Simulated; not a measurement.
The cell was built from the rocksalt type and relaxed in the same program, and has space group Fm-3m; it needn't be a known or the stable phase.

An input for TlBr: DFT, PBE, all-electron LAPW, scalar-relativistic.

Command: `dft run input.yaml --threads 1 --pin off --max-ram 2048MiB --backend cpu --events-out ev --progress --plain --runs-dir out` The run took about 21 s on 1 thread of a shared machine.

```yaml
crystal:
  lattice:
    - [0.0, 3.3874000338, 3.3874000338]
    - [3.3874000338, 0.0, 3.3874000338]
    - [3.3874000338, 3.3874000338, 0.0]
  atoms:
    - { symbol: Tl, position: [0.0, 0.0, 0.0] }
    - { symbol: Br, position: [0.5, 0.5, 0.5] }
kpoints:
  mp_grid: { grid: [12, 12, 12] }
  band_path:
    path:
      - [0.0, 0.0, 0.0]
      - [0.5, 0.0, 0.5]
      - [0.625, 0.25, 0.625]
      - [0.375, 0.375, 0.75]
      - [0.0, 0.0, 0.0]
      - [0.5, 0.5, 0.5]
      - [0.5, 0.25, 0.75]
      - [0.5, 0.0, 0.5]
    npoints: 8
scf:
  occupations: { method: fermi_dirac, width: 0.05 }
hamiltonian:
  xc: pbe
  pseudopotentials: { kind: all_electron, lapw: { basis_error: 0.001 } }
output:
  forces: true
  stress: true
  eigenvalues: true
  fatbands: true
  populations: true
  dos: { projected: true, de: 0.2, e_range: [-14, 8] }
```

Set-up and iterations as logged by the program (the results part is left out, to be predicted):

```
Tl: projections on atomic orbitals take those of the free atom 1s2 2s2 2p6 3s2 3p6 3d10 4s2 4p6 4d10 4f14 5s2 5p6 5d10 6s2 6p1, of charge +0.00 (hamiltonian.pseudopotentials.projection_atoms)
Br: projections on atomic orbitals take those of the free atom 1s2 2s2 2p6 3s2 3p6 3d10 4s2 4p5, of charge +0.00 (hamiltonian.pseudopotentials.projection_atoms)
LAPW: plane waves up to 6.109 Å⁻¹, error target 1.0e-3 eV per atom; small_component_spin mean_spin; Br in spheres of 1.570 Å, 25 of its electrons in bands, Dirac shells []; Tl in spheres of 1.817 Å, 35 of its electrons in bands, Dirac shells []
Engine: dft
Pseudopotentials: kind: all_electron
Pseudopotential: Tl, LAPW, valence charge 35, Koelling and Harmon's equation, gaussian nucleus
Pseudopotential: Br, LAPW, valence charge 25, Koelling and Harmon's equation, gaussian nucleus
Functional definition: PBE
  parameter kappa = 0.804
  parameter beta = 0.06672455060314922
  exchange = pbe_x(kappa = kappa, mu = beta*pi^2/3)
  correlation = pbe_c(beta = beta)
Crystal: 2 atoms, lattice volume = 77.737 Å³
Basis set: ecut = 142.19243435589286 eV, 307 PW (Γ), exchange–correlation at level 2
Bands: 36, of which v1, the nominal top of the filled ones, is band 30 counted from 1 (29 counted from 0)
Symmetry: 48 space group operations
Space group: Fm-3m (ITA 225), of the structure as read, at distance tolerance 4.3e-5 Å
k-points: 72 of 1728
Non-local potential: Tl, projectors of the file, none
Non-local potential: Br, projectors of the file, none
Initial density: superposition of atomic densities (chi_scale 0.1, normalization cell, long waves kept (reshape's long-wave potential 0.00 eV rms))
Initial wavefunctions: plane waves of lowest kinetic energy (no species holds an atomic orbital)
Functional: x = pbe(κ = 0.804, μ = 0.2195149727645171), c = pbe(β = 0.06672455060314922)
iter 1 solved again at ethr=9.16e-4 eV; its pass at ethr=1.00e-1 eV (dr2=5.50e-1 eV) is discarded
SCF iter   1: F=—  HF=-621703.399854 eV  |F-HF|=—  |Δ(HF+E_count)|=         —  Δρ=1.56e-2  dr2=5.49e-1  ethr=9.16e-4  ⟨swp⟩=2.1  Hψ=15655  notcnv=0
iter 2 solved again at ethr=5.88e-6 eV; its pass at ethr=9.16e-4 eV (dr2=3.53e-3 eV) is discarded
SCF iter   2: F=—  HF=-621703.150907 eV  |F-HF|=—  |Δ(HF+E_count)|=   2.49e-1  Δρ=2.29e-3  dr2=3.52e-3  ethr=5.88e-6  ⟨swp⟩=2.0  Hψ=13145  notcnv=0
SCF iter   3: F=—  HF=-621703.137594 eV  |F-HF|=—  |Δ(HF+E_count)|=   1.33e-2  Δρ=2.07e-3  dr2=8.94e-3  ethr=5.87e-6  ⟨swp⟩=3.0  Hψ=8372  notcnv=0
SCF iter   4: F=—  HF=-621703.140249 eV  |F-HF|=—  |Δ(HF+E_count)|=   2.65e-3  Δρ=6.52e-4  dr2=8.27e-4  ethr=5.87e-6  ⟨swp⟩=3.0  Hψ=8107  notcnv=0
SCF iter   5: F=—  HF=-621703.140590 eV  |F-HF|=—  |Δ(HF+E_count)|=   3.42e-4  Δρ=1.09e-4  dr2=1.60e-5  ethr=1.38e-6  ⟨swp⟩=3.0  Hψ=7826  notcnv=0
SCF iter   6: F=—  HF=-621703.140616 eV  |F-HF|=—  |Δ(HF+E_count)|=   2.54e-5  Δρ=3.33e-5  dr2=1.41e-6  ethr=2.67e-8  ⟨swp⟩=3.0  Hψ=7955  notcnv=0
SCF iter   7: F=-621703.140620 eV  HF=-621703.140620 eV  |F-HF|=7.75e-8  |Δ(HF+E_count)|=   4.70e-6  Δρ=5.83e-6  dr2=6.46e-8  ethr=2.35e-9  ⟨swp⟩=3.0  Hψ=8044  notcnv=0
```

Task: What pressure will this run report?

Result: 0.00 GPa (positive in compression).

Task: Is there a band gap?

Result: 2.30 eV, direct at L (0.5, 0.5, 0.5).
